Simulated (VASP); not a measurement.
# BeS: RPA pressure from two volumes

BeS, F-43m (no. 216), 2 atoms in the cell. PBE, RPA total energies; PAW potentials S_GW, Be_GW (PBE set).

k mesh of the exchange step: 10 × 10 × 10; Volumes (share of the given one): 0.97, 1.03; Procedure: DFT and exact exchange, then all-in-one ACFDT.

## Input

INCAR.step1:
```
SYSTEM = BeS
ISMEAR = 0
SIGMA = 0.05
EDIFF = 1E-8
PREC = Accurate
LASPH = .True.
LREAL = .False.
LCHARG = .False.
ENCUT = 400
GGA = PE
LWAVE = .True.
ALGO = Normal
KPAR = 8
```

INCAR.step2:
```
SYSTEM = BeS
ISMEAR = 0
SIGMA = 0.05
EDIFF = 1E-8
PREC = Accurate
LASPH = .True.
LREAL = .False.
LCHARG = .False.
ENCUT = 400
GGA = PE
ALGO = Eigenval
NELM = 1
LWAVE = .False.
PRECFOCK = Fast
LHFCALC = .True.
AEXX = 1.0
ALDAC = 0.0
AGGAC = 0.0
HFRCUT = -1
KPAR = 8
```

INCAR.step3:
```
SYSTEM = BeS
ISMEAR = 0
SIGMA = 0.05
EDIFF = 1E-8
PREC = Accurate
LASPH = .True.
LREAL = .False.
LCHARG = .False.
ENCUT = 400
GGA = PE
ALGO = ACFDT
NOMEGA = 16
LWAVE = .False.
PRECFOCK = Fast
LOPTICS = .True.
```

KPOINTS.step1:
```
Automatic mesh
0
Gamma
  10 10 10
  0 0 0
```

KPOINTS.step3:
```
Automatic mesh
0
Gamma
  6 6 6
  0 0 0
```

POSCAR.step1:
```
BeS
1.0
    0.0000000000      2.4005033757      2.4005033757
    2.4005033757      0.0000000000      2.4005033757
    2.4005033757      2.4005033757      0.0000000000
S Be
1 1
Direct
    0.7500000000      0.7500000000      0.7500000000
    0.0000000000      0.0000000000      0.0000000000
```

POSCAR.step4:
```
BeS
1.0
    0.0000000000      2.4490114626      2.4490114626
    2.4490114626      0.0000000000      2.4490114626
    2.4490114626      2.4490114626      0.0000000000
S Be
1 1
Direct
    0.7500000000      0.7500000000      0.7500000000
    0.0000000000      0.0000000000      0.0000000000
```

Commands (each step's output is kept before the next begins):
```
cat potpaw_PBE.64/S_GW/POTCAR potpaw_PBE.64/Be_GW/POTCAR > POTCAR
cp INCAR.step1 INCAR
cp KPOINTS.step1 KPOINTS
cp POSCAR.step1 POSCAR
mpirun -np 8 vasp_std > vasp.out
cp INCAR.step2 INCAR
mpirun -np 8 vasp_std > vasp.out
rm WAVECAR CHG
cp INCAR.step3 INCAR
cp KPOINTS.step3 KPOINTS
mpirun -np 8 vasp_std > vasp.out
rm WAVECAR CHG WAVEDER
cp INCAR.step1 INCAR
cp KPOINTS.step1 KPOINTS
cp POSCAR.step4 POSCAR
mpirun -np 8 vasp_std > vasp.out
cp INCAR.step2 INCAR
mpirun -np 8 vasp_std > vasp.out
rm WAVECAR CHG
cp INCAR.step3 INCAR
cp KPOINTS.step3 KPOINTS
mpirun -np 8 vasp_std > vasp.out
```

## Result

- RPA pressure (GPa): 0.8
- Volumes (Å³/atom): 13.833, 14.688
- Energy, smaller less larger volume (meV/atom): 4.5
- Pressure with exact exchange and no correlation (GPa): 6.0
- Pressure from correlation alone (GPa): -5.1
- Pressure in PBE (GPa): 1.8

The pressure is the energy difference between the two volumes (0.97 and 1.03 of the given one) over their difference.

VASP 6.6.1 took 591 s on 8 cores (Intel Xeon 6975P-C (Granite Rapids)), a shared host.
